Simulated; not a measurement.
AlB2Sb3 as one 6-atom ordering on the zincblende lattice, 6 atoms and 54 valence electrons in a cell of about 130 Å³, was run 6 times, each time on 4 threads of AMD EPYC (Zen 3), on a shared host. The times are single readings and vary with the host's load.

```csv
run,k mesh,irreducible k,cutoff (eV),plane waves,bands,SCF iterations,wall time,peak host memory (GiB)
"relaxation, PBE",12×12×4,69,420,2589,33,66,86 s,0.6
"relaxation, r2SCAN",12×12×2,38,500,3305,33,35,65 s,0.77
"bands, PBE",12×12×4,69,420,2541,32,7,18 s,0.57
"single point, r2SCAN",12×12×4,69,500,3305,32,7,27 s,0.81
"single point, HSE06",6×6×2,14,420,2541,32,24,3.6 min,2.4
"single point, PBE+SOC",12×12×4,69,420,2541,64,9,76 s,1.6
```

The slowest run (single point, HSE06) took about 12 times as long as the quickest (bands, PBE).

Only the levels marked +SOC include spin-orbit coupling.
